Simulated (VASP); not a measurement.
# Sr3Ti4O11 in VASP: relaxation of the atoms with PBE

Aim: the relaxation of the atoms of Sr3Ti4O11 with PBE.

Program: VASP 6.6.1. These are calculated values, not measurements. Logs are shortened: lines on timing, memory, paths and dates and some standing lists are left out, and cuts for length are marked.

### 1 The structure

The cell holds a slab with vacuum, 18 atoms: a = 3.905 Å, b = 3.905 Å, c = 23.715 Å, α = 90.00°, β = 90.00°, γ = 90.00°.

### 2 Relaxation of the atoms, PBE

File INCAR:

```
PREC     = Accurate       # precision mode
ENCUT    = 450            # plane-wave cutoff, eV
EDIFF    = 1E-6           # SCF threshold, eV
ISMEAR   = -1             # smearing method
SIGMA    = 0.05           # smearing width, eV
LREAL    = F              # projectors in reciprocal space
LASPH    = T              # aspherical terms in the spheres
NELM     = 80             # most SCF steps
ALGO     = Normal         # electronic algorithm
ISIF     = 2              # what is computed and relaxed
LWAVE    = F              # write WAVECAR
LCHARG   = F              # write CHGCAR
GGA      = PE             # functional
IBRION   = 2              # ionic algorithm
NSW      = 40             # ionic steps
EDIFFG   = -0.02          # ionic threshold
```

File KPOINTS:

```
regular mesh
0
Gamma
  6 6 1
```

File POSCAR:

```
Sr3Ti4O11
1.0
    3.9050000000      0.0000000000      0.0000000000
    0.0000000000      3.9050000000      0.0000000000
    0.0000000000      0.0000000000     23.7150000000
Ti O Sr
4 11 3
Direct
    0.5000000000      0.5000000000      0.2530044276
    0.5000000000      0.5000000000      0.4176681425
    0.5000000000      0.5000000000      0.5823318575
    0.5000000000      0.5000000000      0.7469955724
    0.5000000000      0.0000000000      0.2530044276
    0.0000000000      0.5000000000      0.2530044276
    0.5000000000      0.5000000000      0.3353362851
    0.5000000000      0.0000000000      0.4176681425
    0.0000000000      0.5000000000      0.4176681425
    0.5000000000      0.5000000000      0.5000000000
    0.5000000000      0.0000000000      0.5823318575
    0.0000000000      0.5000000000      0.5823318575
    0.5000000000      0.5000000000      0.6646637149
    0.5000000000      0.0000000000      0.7469955724
    0.0000000000      0.5000000000      0.7469955724
    0.0000000000      0.0000000000      0.3353362851
    0.0000000000      0.0000000000      0.5000000000
    0.0000000000      0.0000000000      0.6646637149
```

Potentials or basis: VASP PAW PBE potentials, release 64 (Ti_sv, O, Sr_sv).

Run with:

```console
> cat potpaw_PBE.64/Ti_sv/POTCAR potpaw_PBE.64/O/POTCAR potpaw_PBE.64/Sr_sv/POTCAR > POTCAR
> mpirun -np 1 vasp_std > vasp.out
```

OUTCAR:

```text
PREC = Accurate
   ENCUT = 450
   EDIFF = 1E-6
   ISMEAR = -1
   LREAL = F
   LASPH = T
   NELM = 80
   ISIF = 2
   GGA = PE
   IBRION = 2
   NSW = 40
   EDIFFG = -0.02

 ion  position               nearest neighbor table
   1  0.500  0.500  0.253-   5 1.95   6 1.95   5 1.95   6 1.95   7 1.95  16 3.38  16 3.38  16 3.38
                            16 3.38
   2  0.500  0.500  0.418-   7 1.95   8 1.95   9 1.95   8 1.95   9 1.95  10 1.95  16 3.38  16 3.38
                            16 3.38  16 3.38  17 3.38  17 3.38  17 3.38  17 3.38
   3  0.500  0.500  0.582-  13 1.95  12 1.95  11 1.95  11 1.95  12 1.95  10 1.95  18 3.38  18 3.38
                            18 3.38  18 3.38  17 3.38  17 3.38  17 3.38  17 3.38
   4  0.500  0.500  0.747-  14 1.95  15 1.95  14 1.95  15 1.95  13 1.95  18 3.38  18 3.38  18 3.38
                            18 3.38
   5  0.500  0.000  0.253-   1 1.95   1 1.95  16 2.76  16 2.76
   6  0.000  0.500  0.253-   1 1.95   1 1.95  16 2.76  16 2.76
   7  0.500  0.500  0.335-   2 1.95   1 1.95  16 2.76  16 2.76  16 2.76  16 2.76
   8  0.500  0.000  0.418-   2 1.95   2 1.95  16 2.76  16 2.76  17 2.76  17 2.76
   9  0.000  0.500  0.418-   2 1.95   2 1.95  16 2.76  16 2.76  17 2.76  17 2.76
  10  0.500  0.500  0.500-   2 1.95   3 1.95  17 2.76  17 2.76  17 2.76  17 2.76
  11  0.500  0.000  0.582-   3 1.95   3 1.95  18 2.76  18 2.76  17 2.76  17 2.76
  12  0.000  0.500  0.582-   3 1.95   3 1.95  18 2.76  18 2.76  17 2.76  17 2.76
  13  0.500  0.500  0.665-   3 1.95   4 1.95  18 2.76  18 2.76  18 2.76  18 2.76
  14  0.500  0.000  0.747-   4 1.95   4 1.95  18 2.76  18 2.76
  15  0.000  0.500  0.747-   4 1.95   4 1.95  18 2.76  18 2.76
  16  0.000  0.000  0.335-   8 2.76   9 2.76   9 2.76   8 2.76   7 2.76   7 2.76   7 2.76   7 2.76
                             5 2.76   6 2.76   6 2.76   5 2.76   2 3.38   2 3.38   2 3.38   2 3.38
  17  0.000  0.000  0.500-  10 2.76  10 2.76  10 2.76  10 2.76  12 2.76   9 2.76   9 2.76  12 2.76
                             8 2.76   8 2.76  11 2.76  11 2.76   2 3.38   3 3.38   3 3.38   3 3.38
  18  0.000  0.000  0.665-  11 2.76  12 2.76  12 2.76  11 2.76  13 2.76  13 2.76  13 2.76  13 2.76
                            14 2.76  15 2.76  14 2.76  15 2.76   3 3.38   3 3.38   3 3.38   3 3.38

  LATTYP: Found a simple tetragonal cell.
 ALAT       =     3.9050000000
 C/A-ratio  =     6.0729833547

  Lattice vectors:

 A1 = (   3.9050000000,   0.0000000000,   0.0000000000)
 A2 = (   0.0000000000,   3.9050000000,   0.0000000000)
 A3 = (   0.0000000000,   0.0000000000,  23.7150000000)

Analysis of symmetry for initial positions (statically):
=====================================================================
 Subroutine PRICEL returns:
 Original cell was already a primitive cell.

 Routine SETGRP: Setting up the symmetry group for a
 simple tetragonal supercell.

 Subroutine GETGRP returns: Found 16 space group operations
 (whereof 16 operations were pure point group operations)
 out of a pool of 16 trial point group operations.

The static configuration has the point symmetry D_4h.

Analysis of symmetry for dynamics (positions and initial velocities):
=====================================================================
 Subroutine PRICEL returns:
 Original cell was already a primitive cell.

 Routine SETGRP: Setting up the symmetry group for a
 simple tetragonal supercell.

 Subroutine GETGRP returns: Found 16 space group operations
 (whereof 16 operations were pure point group operations)
 out of a pool of 16 trial point group operations.

The dynamic configuration has the point symmetry D_4h.

 Subroutine INISYM returns: Found 16 space group operations
 (whereof 16 operations are pure point group operations),
 and found     1 'primitive' translations

----------------------------------------------------------------------------------------

                                     Primitive cell

  volume of cell :     361.6306

  direct lattice vectors                    reciprocal lattice vectors
     3.905000000  0.000000000  0.000000000     0.256081946  0.000000000  0.000000000
     0.000000000  3.905000000  0.000000000     0.000000000  0.256081946  0.000000000
     0.000000000  0.000000000 23.715000000     0.000000000  0.000000000  0.042167405

  length of vectors
     3.905000000  3.905000000 23.715000000     0.256081946  0.256081946  0.042167405

  position of ions in fractional coordinates (direct lattice)
     0.500000000  0.500000000  0.253004428
     0.500000000  0.500000000  0.417668142
     0.500000000  0.500000000  0.582331858
     0.500000000  0.500000000  0.746995572
     0.500000000  0.000000000  0.253004428
     0.000000000  0.500000000  0.253004428
[... 10 lines left out ...]
     0.000000000  0.000000000  0.500000000
     0.000000000  0.000000000  0.664663715

[... 57 lines left out ...]
  0.500000  0.333333  0.000000      4.000000
  0.500000  0.500000  0.000000      1.000000
   k-points           NKPTS =     10   k-points in BZ     NKDIM =     10   number of bands    NBANDS=     86
   number of dos      NEDOS =    301   number of ions     NIONS =     18
   total plane-waves  NPLWV = 131712
   dimension x,y,z NGX =    28 NGY =   28 NGZ =  168
   dimension x,y,z NGXF=    56 NGYF=   56 NGZF=  336
   ions per type =               4  11   3
   NGX,Y,Z   is equivalent  to a cutoff of  11.92, 11.92, 11.78 a.u.
   NGXF,Y,Z  is equivalent  to a cutoff of  23.84, 23.84, 23.55 a.u.
 SYSTEM =  unknown system
   PREC   = accura    normal or accurate (medium, high low for compatibility)
   ISTART =      0    job   : 0-new  1-cont  2-samecut
   ICHARG =      2    charge: 1-file 2-atom 10-const
   ISPIN  =      1    spin polarized calculation?
   LNONCOLLINEAR =      F non collinear calculations
   LSORBIT =      F    spin-orbit coupling
   LASPH  =      T    aspherical Exc in radial PAW
   ENCUT  =  450.0 eV  33.07 Ry    5.75 a.u.   6.75  6.75 41.02*2*pi/ulx,y,z
   NELM   =     80;   NELMIN=  2; NELMDL= -5     # of ELM steps
   EDIFF  = 0.1E-05   stopping-criterion for ELM
   LREAL  =      F    real-space projection
   EDIFFG = -.2E-01   stopping-criterion for IOM
   NSW    =     40    number of steps for IOM
   IBRION =      2    ionic relax: 0-MD 1-quasi-New 2-CG
   NFREE  =      1    steps in history (QN), initial steepest desc. (CG)
   ISIF   =      2    stress and relaxation
   ISYM   =      2    0-nonsym 1-usesym 2-fastsym
   POTIM  = 0.5000    time-step for ionic-motion
   TEBEG  =    0.0;   TEEND  =   0.0 temperature during run
   PSTRESS=    0.0 pullay stress
   NELECT =     144.0000    total number of electrons
   NUPDOWN=      -1.0000    fix difference up-down
   EMIN   =  10.00;   EMAX   =-10.00  energy-range for DOS
   EFERMI =   0.00;   METHOD = LEGACY
   ISMEAR =    -1;   SIGMA  =   0.05  broadening in eV -4-tet -1-fermi 0-gaus
   EFERMI_NEDOS =   21; number of points for ismear=-14 and -15
   IALGO  =     38    algorithm
   IMIX   =      4    mixing-type and parameters
     AMIX     =   0.40;   BMIX     =  1.00
     AMIX_MAG =   1.60;   BMIX_MAG =  1.00
  volume/ion in A,a.u.               =      20.09       135.58
  Fermi-wavevector in a.u.,A,eV,Ry     =   1.204409  2.276003 19.736619  1.450601
  Thomas-Fermi vector in A             =   2.340135
   LORBIT       =      0    0 simple, 1 ext, 2 COOP (PROOUT), +10 PAW based schemes
   GGA     = PE    functional components
   LHFCALC =     F    Hartree Fock is set to
   AEXX    =    0.0000 exact exchange contribution
   IVDW    =     0    specifies the selected vdW correction
   LEPSILON=     F    determine dielectric tensor
   LRPA    =     F    only Hartree local field effects (RPA)
 conjugate gradient relaxation of ions
 non-spin polarized calculation
  energy-cutoff  :      450.00
  volume of cell :      361.63
 maximum number of plane-waves:      7862
 NGX is ok and might be reduce to    28
   NGX = 13   NGY = 13   NGZ = 83

--------------------------------------- Ionic step        1  -------------------------------------------

 number of electron     144.0000054 magnetization

 Free energy of the ion-electron system (eV)
  ---------------------------------------------------
  ext. energy  EPLUGINS =         0.00000000
  ---------------------------------------------------
  free energy    TOTEN  =      -145.14815595 eV

  energy without entropy =     -145.14814521  energy(sigma->0) =     -145.14815058

------------------------ aborting loop because EDIFF is reached ----------------------------------------

  FORCE on cell =-STRESS in cart. coord.  units (eV):
  Direction    XX          YY          ZZ          XY          YZ          ZX
  --------------------------------------------------------------------------------------
  -------------------------------------------------------------------------------------
  Total       -2.1556620     -2.1556620     -1.9825397      0.0000000      0.0000000      0.0000000
  in kB       -9.5504986     -9.5504986     -8.7834933      0.0000000      0.0000000      0.0000000
  external PRESSURE =      -9.2948302 kB  Pullay stress =       0.0000000 kB
[... 137 lines left out ...]
  FREE ENERGIE OF THE ION-ELECTRON SYSTEM (eV)
  ---------------------------------------------------
  free  energy   TOTEN  =      -145.3227251403 eV

  energy  without entropy=     -145.3218590071  energy(sigma->0) =     -145.32229207

[... ionic steps 4 to 21 ...]

--------------------------------------- Ionic step       22  -------------------------------------------

 number of electron     144.0000076 magnetization

------------------------ aborting loop because EDIFF is reached ----------------------------------------
[... 99 lines left out ...]
--------------------------------------- Ionic step       24  -------------------------------------------

 number of electron     144.0000080 magnetization

 Free energy of the ion-electron system (eV)
  ---------------------------------------------------
  ext. energy  EPLUGINS =         0.00000000
  ---------------------------------------------------
  free energy    TOTEN  =      -145.45749909 eV

  energy without entropy =     -145.45749066  energy(sigma->0) =     -145.45749487

 E-fermi :   1.1280     XC(G=0):  -7.1605

 val. band max:        0.6455082121   @ k =   0.5000   0.5000   0.0000
 cond. band min:       1.6484925210   @ k =   0.0000   0.0000   0.0000
 fundamental gap:      1.0029843088
 Fermi energy:         1.1280293486

 k-point     1 :       0.0000    0.0000    0.0000
  band No.  band energies     occupation
      1     -56.8416      2.00000
      2     -56.8408      2.00000
      3     -56.4699      2.00000
      4     -56.4699      2.00000
      5     -33.2103      2.00000
      6     -33.1364      2.00000
[... 859 lines left out ...]
     83       4.1870      0.00000
     84       4.3489      0.00000
 [bands above 84 left out]

------------------------ aborting loop because EDIFF is reached ----------------------------------------

  FORCE on cell =-STRESS in cart. coord.  units (eV):
  Direction    XX          YY          ZZ          XY          YZ          ZX
  --------------------------------------------------------------------------------------
  -------------------------------------------------------------------------------------
  Total       -2.0519126     -2.0519126     -1.9951297      0.0000000      0.0000000      0.0000000
  in kB       -9.0908448     -9.0908448     -8.8392723      0.0000000      0.0000000      0.0000000
  external PRESSURE =      -9.0069873 kB  Pullay stress =       0.0000000 kB
[... 33 lines left out ...]
  FREE ENERGIE OF THE ION-ELECTRON SYSTEM (eV)
  ---------------------------------------------------
  free  energy   TOTEN  =      -145.4574990924 eV

  energy  without entropy=     -145.4574906559  energy(sigma->0) =     -145.45749487

 reached required accuracy - stopping structural energy minimisation
```

Wall time 70 min (1 thread of Intel Xeon Platinum 8488C (Sapphire Rapids), shared host); peak memory 0.5 GiB.

What came out:

| Property | Result |
| --- | --- |
| Free energy | -145.4575 eV |
| Energy gained by relaxing | 17.2 meV/atom |
| Ionic steps | 24 |
| Largest force after relaxing | 0.008 eV/Å |
| Band gap on the k mesh | 1.00 eV, indirect (least direct gap 1.75 eV) |

Forces on the atoms (eV/Å):
```
Ti   0.000  0.000  0.000
Ti   0.000  0.000  0.001
Ti   0.000  0.000 -0.001
Ti   0.000  0.000  0.000
O    0.000  0.000  0.000
O    0.000  0.000  0.000
O    0.000  0.000 -0.005
O    0.000  0.000  0.008
O    0.000  0.000  0.008
O    0.000  0.000  0.000
O    0.000  0.000 -0.008
O    0.000  0.000 -0.008
O    0.000  0.000  0.005
O    0.000  0.000  0.000
O    0.000  0.000  0.000
Sr   0.000  0.000  0.004
Sr   0.000  0.000  0.000
Sr   0.000  0.000 -0.004
```

Step by step:
```csv
step,energy change (eV),largest force (eV/Å),pressure (GPa)
1,0.0000,1.7842,-0.93
2,-0.1445,1.4020,-0.03
3,-0.1746,0.9325,-0.34
4,-0.2504,0.4329,-0.17
5,-0.2546,0.5416,-0.11
6,-0.2813,0.3084,-0.03
7,-0.2815,0.2443,-0.04
8,-0.2907,0.0943,-0.05
9,-0.2921,0.0939,-0.05
10,-0.2947,0.0889,-0.11
11,-0.3002,0.1347,-0.29
12,-0.3028,0.3639,-0.64
13,-0.3034,0.3485,-0.66
14,-0.3049,0.3000,-0.72
15,-0.3071,0.2052,-0.85
16,-0.3075,0.1273,-1.10
17,-0.3079,0.0984,-0.99
18,-0.3083,0.0864,-0.98
19,-0.3090,0.0569,-0.94
20,-0.3088,0.1224,-0.86
21,-0.3092,0.0443,-0.91
22,-0.3092,0.0361,-0.91
23,-0.3093,0.0202,-0.90
24,-0.3093,0.0076,-0.90
```

Final structure:
```
Ti O Sr
1.0
     3.90500    0.00000    0.00000
     0.00000    3.90500    0.00000
     0.00000    0.00000   23.71500
Ti O Sr
4 11 3
Direct
  0.50000 0.50000 0.25400
  0.50000 0.50000 0.41727
  0.50000 0.50000 0.58273
  0.50000 0.50000 0.74600
  0.50000 0.00000 0.24977
  0.00000 0.50000 0.24977
  0.50000 0.50000 0.33245
  0.50000 0.00000 0.41659
  0.00000 0.50000 0.41659
  0.50000 0.50000 0.50000
  0.50000 0.00000 0.58341
  0.00000 0.50000 0.58341
  0.50000 0.50000 0.66755
  0.50000 0.00000 0.75023
  0.00000 0.50000 0.75023
  0.00000 0.00000 0.32690
  0.00000 0.00000 0.50000
  0.00000 0.00000 0.67310
```

Caveat: the cutoff is under 1.25 times the usual one of these potentials, so pressure, stress and relaxed cells hold a basis-set (Pulay) error. As with any semilocal functional, this PBE gap is likely too small.
